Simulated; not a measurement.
Computed with DFT PBE, scalar-relativistic, plane waves, PAW. All cells share a 420 eV cutoff and Γ-centred k meshes spaced about 0.3 Å⁻¹ or finer (0.25 for metals, 2π included). Collinear spin where magnetic atoms keep a moment.

Temperature and zero-point effects are left out.

Two relaxed structures of Ta4NiO11:

A. (ferromagnetic moments up to 0.7 μB)

```
Ta Ni O
1.0
     3.83996    0.00000    0.00000
     0.00000    3.91596    0.00000
     0.00000    0.00000   13.43270
Ta Ni O
4 1 11
Direct
  0.00000 0.50000 0.84544
  0.00000 0.50000 0.15456
  0.00000 0.00000 0.64283
  0.00000 0.00000 0.35717
  0.00000 0.00000 0.00000
  0.00000 0.50000 0.00000
  0.00000 0.00000 0.80442
  0.50000 0.50000 0.83861
  0.00000 0.00000 0.19558
  0.50000 0.50000 0.16139
  0.00000 0.50000 0.68205
  0.00000 0.50000 0.31795
  0.00000 0.00000 0.50000
  0.50000 0.00000 0.64458
  0.50000 0.00000 0.35542
  0.50000 0.00000 0.00000
```

B. (ferromagnetic moments up to 1.5 μB)

```
Ta Ni O
1.0
     6.17146    0.00000    0.00000
    -3.08573    5.34464    0.00000
     0.00000    0.00000    6.21832
Ta Ni O
4 1 11
Cartesian
  -1.9787 3.6970 0.0000
  0.8734 1.7826 0.0000
  1.1053 5.2097 0.0000
  3.0857 1.7815 3.1092
  0.0000 0.0000 3.1092
  3.7152 3.3491 1.9258
  3.7152 3.3491 4.2925
  1.4134 1.5429 4.2925
  1.4134 1.5429 1.9258
  0.0000 3.5631 0.0000
  4.1285 0.4526 1.9258
  4.1285 0.4526 4.2925
  0.0000 0.0000 0.0000
  2.2765 0.2775 0.0000
  2.1878 3.2344 0.0000
  4.7929 1.8328 0.0000
```

**Question.** Which form is favoured at zero pressure, and by what margin per atom?

**Answer.** A is lower, by 151 meV/atom. A has space group Pmmm (No. 47), 12.6 Å³/atom and no gap on its mesh; B has space group P-6 (No. 174), 12.8 Å³/atom and a gap of 0.21 eV. Counting O atoms around Ni and Ta (those within 1.25 times the shortest such distance or 1.15 times the sum of covalent radii; a plus sign parts nearer from farther groups; the shortest distance is added where it is long for a bond; a slash parts the counts of unlike sites), A has Ta 6, Ni 4 and B has Ta 6/6+1, Ni 6 from 2.4 Å. In A, Ta on its first site is surrounded by 5 O at 1.92–2.08 Å, 1 O at 2.19 Å and 2 Ni at 2.85 Å; Ni is surrounded by 4 O at 1.92–1.96 Å, 2 O at 2.63 Å and 4 Ta at 2.85 Å; O on a site of symmetry mmm is surrounded by 2 Ni at 1.96 Å and 2 Ta at 2.08 Å; 7 more sites not described. In B, Ta on a site of symmetry m is surrounded by 6 O at 1.96–2.06 Å and 1 O at 2.25 Å; around Ni lie 6 O at 2.40 Å; O on a site of symmetry 1 is surrounded by 2 Ta at 2.01–2.06 Å, 2 O at 2.37–2.46 Å and 1 Ni at 2.40 Å; 4 more sites not described. Both come from trial cells of a structure search, whose lowest cell (Cmmm, 14.1 Å³/atom) lies 159 meV/atom below the lower of the two.

These runs have no spin–orbit coupling, which can matter for Ta. Kohn–Sham gaps at this level usually fall short of measured ones. No Hubbard U is applied to the open shell of Ni. Another magnetic order may lie lower. Small gaps are read on the mesh alone, and bands can cross between its points. In such compounds a missing gap is often an artefact of a semilocal functional without U, since the open shell pins the Fermi level. Cells relaxed within their symmetry can be saddle points. Some types were kept out of the candidates beforehand, so the set may lack a known form.

Timing: 3 of the runs behind this (PBE cell relaxation; inputs of 16 atoms) took 54 s to 2.6 min of wall time each, on 5 threads of Intel Xeon 6975P-C (Granite Rapids). Launch command: `dft run input.yaml --threads 5 --pin off --max-ram 17920MiB --backend cpu --events-out ev --progress --plain --runs-dir out`. The hosts were shared, so the times are rough. The program was a development build.
